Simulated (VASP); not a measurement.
# BaO (I4/mmm) in VASP: notebook, part 2 of 2

VASP 6.6.1.

## (3) Band structure, PBE, non-collinear spin, zero start, spin-orbit coupling

POSCAR

```
BaO                                     
1.0
    3.9462098006      0.0000000000      0.0000000000
    0.0000000000      3.9462098006      0.0000000000
    0.0000000000      0.0000000000      5.6353816279
  Ba              O             
     2     2
Direct
     0.0000000000000000    0.0000000000000000    0.0000000000000000
     0.5000000000000000    0.5000000000000000    0.5000000000000000
     0.5000000000000000    0.5000000000000000    0.0000000000000000
     0.0000000000000000    0.0000000000000000    0.5000000000000000
```

INCAR.step1

```
SYSTEM = BaO
  PREC = Accurate
  ENCUT = 520
  EDIFF = 1E-6
  ISMEAR = 0
  SIGMA = 0.02
  LREAL = .FALSE.
  LASPH = .TRUE.
  NELM = 100
  ALGO = Fast
  ISIF = 2
  LWAVE = .FALSE.
  LCHARG = .TRUE.
  MAGMOM = 0 0 0 0 0 0 0 0 0 0 0 0
  LORBIT = 11
  LSORBIT = .TRUE.
  GGA_COMPAT = .FALSE.
  GGA = PE
  NBANDS = 46
```

KPOINTS.step1

```
Automatic mesh
0
G
  6 6 5
  0 0 0
```

INCAR.step2

```
SYSTEM = BaO
  PREC = Accurate
  ENCUT = 520
  EDIFF = 1E-6
  ISMEAR = 0
  SIGMA = 0.05
  LREAL = .FALSE.
  LASPH = .TRUE.
  NELM = 100
  ALGO = Fast
  ISIF = 2
  LWAVE = .FALSE.
  LCHARG = .FALSE.
  MAGMOM = 0 0 0 0 0 0 0 0 0 0 0 0
  LORBIT = 11
  LSORBIT = .TRUE.
  GGA_COMPAT = .FALSE.
  GGA = PE
  NBANDS = 46
  ICHARG = 11
```

KPOINTS.step2

```
path GXMGZRAZ,XR,MA
10
line-mode
reciprocal
 0.0000000000  0.0000000000  0.0000000000  G
 0.0000000000  0.5000000000  0.0000000000  X

 0.0000000000  0.5000000000  0.0000000000  X
 0.5000000000  0.5000000000  0.0000000000  M

 0.5000000000  0.5000000000  0.0000000000  M
 0.0000000000  0.0000000000  0.0000000000  G

 0.0000000000  0.0000000000  0.0000000000  G
 0.0000000000  0.0000000000  0.5000000000  Z

 0.0000000000  0.0000000000  0.5000000000  Z
 0.0000000000  0.5000000000  0.5000000000  R

 0.0000000000  0.5000000000  0.5000000000  R
 0.5000000000  0.5000000000  0.5000000000  A

 0.5000000000  0.5000000000  0.5000000000  A
 0.0000000000  0.0000000000  0.5000000000  Z

 0.0000000000  0.5000000000  0.0000000000  X
 0.0000000000  0.5000000000  0.5000000000  R

 0.5000000000  0.5000000000  0.0000000000  M
 0.5000000000  0.5000000000  0.5000000000  A
```

Potentials or basis: VASP PAW PBE potentials, release 64 (Ba_sv, O).

Started as:

```sh
$ cat potpaw_PBE.64/Ba_sv/POTCAR potpaw_PBE.64/O/POTCAR > POTCAR
$ cp INCAR.step1 INCAR
$ cp KPOINTS.step1 KPOINTS
$ mpirun -np 1 vasp_ncl > vasp.out
$ cp INCAR.step2 INCAR
$ cp KPOINTS.step2 KPOINTS
$ mpirun -np 1 vasp_ncl > vasp.out
```

OUTCAR:

```text
SYSTEM = BaO
   PREC = Accurate
   ENCUT = 520
   EDIFF = 1E-6
   ISMEAR = 0
   LREAL = .FALSE.
   LASPH = .TRUE.
   NELM = 100
   ISIF = 2
   LORBIT = 11
   LSORBIT = .TRUE.
   GGA = PE
   ICHARG = 11

 ion  position               nearest neighbor table
   1  0.000  0.000  0.000-   3 2.79   3 2.79   3 2.79   3 2.79   4 2.82   4 2.82   2 3.97   2 3.97
                             2 3.97   2 3.97   2 3.97   2 3.97   2 3.97   2 3.97
   2  0.500  0.500  0.500-   4 2.79   4 2.79   4 2.79   4 2.79   3 2.82   3 2.82   1 3.97   1 3.97
                             1 3.97   1 3.97   1 3.97   1 3.97   1 3.97   1 3.97
   3  0.500  0.500  0.000-   1 2.79   1 2.79   1 2.79   1 2.79   2 2.82   2 2.82
   4  0.000  0.000  0.500-   2 2.79   2 2.79   2 2.79   2 2.79   1 2.82   1 2.82

  LATTYP: Found a simple tetragonal cell.
 ALAT       =     3.9462098006
[... 1475 lines left out ...]
     0.0000000     0.0000000     0.0000000     0.0000000     0.0000000     0.0000000     0.0000000
     0.0000000     0.0000000     0.0000000     0.0000000     0.0000000     0.0000000     0.0000000

 total charge

# of ion       s       p       d       tot
------------------------------------------
    1        2.005   5.637   0.265   7.906
    2        2.005   5.637   0.265   7.906
    3        1.552   3.464   0.000   5.016
    4        1.552   3.464   0.000   5.016
--------------------------------------------------
tot          7.113  18.201   0.530  25.844

 magnetization (x)

# of ion       s       p       d       tot
------------------------------------------
    1        0.000   0.000   0.000   0.000
    2        0.000  -0.000   0.000   0.000
    3        0.000  -0.000   0.000  -0.000
    4        0.000  -0.000   0.000  -0.000
--------------------------------------------------
tot          0.000  -0.000   0.000  -0.000

 magnetization (y)

# of ion       s       p       d       tot
------------------------------------------
    1       -0.000  -0.000   0.000  -0.000
    2       -0.000  -0.000   0.000  -0.000
    3       -0.000  -0.000   0.000  -0.000
    4       -0.000   0.000   0.000  -0.000
--------------------------------------------------
tot         -0.000  -0.000   0.000  -0.000

 magnetization (z)

# of ion       s       p       d       tot
------------------------------------------
    1        0.000   0.000  -0.000  -0.000
    2        0.000   0.000  -0.000  -0.000
    3       -0.000   0.000   0.000  -0.000
    4       -0.000   0.000   0.000  -0.000
--------------------------------------------------
tot          0.000   0.000  -0.000  -0.000
```

OUTCAR.step1:

```text
SYSTEM = BaO
   PREC = Accurate
   ENCUT = 520
   EDIFF = 1E-6
   ISMEAR = 0
   LREAL = .FALSE.
   LASPH = .TRUE.
   NELM = 100
   ISIF = 2
   LORBIT = 11
   LSORBIT = .TRUE.
[... 1530 lines left out ...]
    1        0.000  -0.000   0.000   0.000
    2        0.000  -0.000   0.000   0.000
    3       -0.000  -0.000   0.000  -0.000
    4        0.000   0.000   0.000   0.000
--------------------------------------------------
tot          0.000  -0.000   0.000   0.000

 magnetization (z)

# of ion       s       p       d       tot
------------------------------------------
    1       -0.000   0.000   0.000   0.000
    2       -0.000   0.000  -0.000  -0.000
    3        0.000   0.000   0.000   0.000
    4       -0.000   0.000   0.000  -0.000
--------------------------------------------------
tot         -0.000   0.000  -0.000  -0.000
```

Wall time 9.4 min (1 thread of Intel Xeon 6975P-C (Granite Rapids), shared host); peak memory 0.65 GiB.

Results:

```
Net moment : 0.00 μB per cell
```

Moments on the atoms (μB; x, y, z):
```
Ba  0.00 0.00 0.00
Ba  0.00 0.00 0.00
O   0.00 0.00 0.00
O   0.00 0.00 0.00
```
